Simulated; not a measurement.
## Li3As (BiF3 type) from LDA to hybrids

All numbers come from an electronic-structure code. All values are calculated for a non-magnetic cell, which may be hypothetical.

Li3As (BiF3 type), relaxed with r2SCAN. Space group Fm-3m (No. 225), cubic; conventional cell a = 6.108 Å, 14.24 Å³ an atom. Li has 4 Li at 2.64 Å and 4 As at 2.64 Å; Li has 8 Li at 2.64 Å and 6 As at 3.05 Å; As has 14 Li at 2.64–3.05 Å.

```
Li As
1.0
     0.00000    3.05386    3.05386
     3.05386    0.00000    3.05386
     3.05386    3.05386    0.00000
Li As
3 1
Cartesian
  1.5269 1.5269 1.5269
  4.5808 4.5808 4.5808
  3.0539 3.0539 3.0539
  0.0000 0.0000 0.0000
```

Band edges at fixed r2SCAN geometry:
```tsv
level	k mesh	gap (eV)	kind	edges	least direct gap (eV)	rough cost
LDA	8×8×8	1.16	indirect	K–Γ (0.82) → X	2.34	2.1 core-seconds
PBE	8×8×8	1.18	indirect	K–Γ (0.80) → X	2.40	2.8 core-seconds
PBE+SOC	8×8×8	1.10	indirect	Γ → X	2.31	15 core-seconds
r2SCAN	8×8×8	1.64	indirect	K–Γ (0.82) → X	3.10	6 core-seconds
HSE06	6×6×6	1.77	indirect	K–Γ (0.82) → X	3.22	2.8 core-minutes
HSE06+SOC	4×4×4	1.68	indirect	Γ → X	3.14	4 core-minutes
DDH-PBE0	6×6×6	1.74	indirect	K–Γ (0.82) → X	3.06	3 core-minutes
PBE0	6×6×6	2.41	indirect	K–Γ (0.82) → X	3.86	2.8 core-minutes
Hartree-Fock	6×6×6	6.84	indirect	K–Γ (0.82) → X	9.11	3 core-minutes
G0W0@PBE (170 empty bands, 120 eV, 4×4×4)	4×4×4	1.92	–	Γ → X (mesh)	–	30 core-seconds
G0W0@PBE (422 empty bands, 220 eV, 4×4×4)	4×4×4	2.01	–	Γ → X (mesh)	–	4 core-minutes
```
PBE, PBE+SOC: smearing of 0.02 eV; the others have fixed occupations.
Wave cutoffs: 420 eV, 500 eV (r2SCAN).
Points off the special ones are mesh points or PBE's searched band edges, reused at the other levels. Run but not listed, since they were read on a mesh alone, on too coarse a mesh, or into states of the vacuum: LC-ωPBE.
The G0W0 gap is PBE's gap over the path plus the quasiparticle shift read on the mesh. G0W0 values are finite-basis, finite-mesh values.
Costs come from shared machines and give only the order; PBE's includes the band path. The runs had 2 threads of Arm Neoverse V1 (shared host).

With HSE06 the valence top lies at K–Γ (0.82 of the way from K) and the conduction bottom at X, 1.77 eV higher; the smallest vertical gap, at Γ, is 3.22 eV. Spin-orbit coupling changes the PBE gap by -0.08 eV, to 1.10 eV; at Γ the threefold valence level splits into a fourfold and a twofold level 0.27 eV apart, the fourfold one on top.

Taking G0W0@PBE (422 empty bands, 220 eV, 4×4×4), PBE's least gap plus the shift on the mesh, where the gap is 2.00 eV, 2.01 eV, as the yardstick (a computed one, not at the basis limit), HSE06 comes nearest, -0.24 eV off. The others: DDH-PBE0 -0.27, r2SCAN -0.37, PBE0 +0.40, PBE -0.83, LDA -0.85, Hartree-Fock +4.83 eV. The yardstick still moved by +0.09 eV in its last step of bands and cutoff, so this order can change. r2SCAN covers 77 % of the step from PBE to HSE06. Among these functionals the gap stays indirect.

On the PBEsol cell (a = 6.077 Å), with PBEsol: The zone-centre optical frequencies run from 191 to 385 cm⁻¹, none imaginary (the rest of the zone wasn't tested). With the long-range field the highest mode reaches 388 cm⁻¹. The program warns that the force constants, and all that is formed from them, aren't settled on this k mesh. The electronic dielectric tensor ε∞ is 8.57 in all directions. With the ions relaxed, ε⁰ is 20.5 in all directions. Born charges, averaged over directions: Li +0.70 to +1.35, As -2.75 e.

Only the levels marked +SOC include spin-orbit coupling.

The meshes of the hybrids are coarse, so their gaps aren't converged to the digits shown.
